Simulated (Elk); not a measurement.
In a virtual crystal each site holds one averaged atom with a fractional nuclear charge, a model of a random alloy or of doping without local disorder.

Elk 11.2.3 (with local patches), all-electron APW+lo, PBEsol, scalar-relativistic bands, R·Kmax = 7.5, lmax = 8, energies extrapolated to zero smearing, Fermi–Dirac smearing of 0.082 eV, spheres of 2.45 bohr, meshes bcc 17×17×17, fcc 17×17×17, hcp 16×16×9; all structures at 15.60 Å³/atom, hcp at c/a = 1.62. For eight real non-magnetic metals such differences agreed with a second LAPW code within 2 meV/atom on the same meshes, but the meshes themselves leave up to 10 meV/atom. N(EF) comes from the interpolated density of states. The volume was set, not relaxed.

```
structure  E − E(bcc, no spin) (meV/atom)  N(EF), interpolated DOS (states/eV/atom)
      bcc                             0.0                                      2.13
      fcc                          -440.9                                      1.42
      hcp                          -350.0                                      1.76
```

Task: Which nuclear charge gives this table?

Result: Z = 77.30, between Ir and Pt. This is the case that was computed; others weren't tested.

Time and hardware: 3 timed runs behind this took 46 s to 1.9 min of wall time each, on one thread of Arm Neoverse N1. Launch command: `OMP_NUM_THREADS=1 elk`. The hosts were shared with other jobs, which can slow a run.
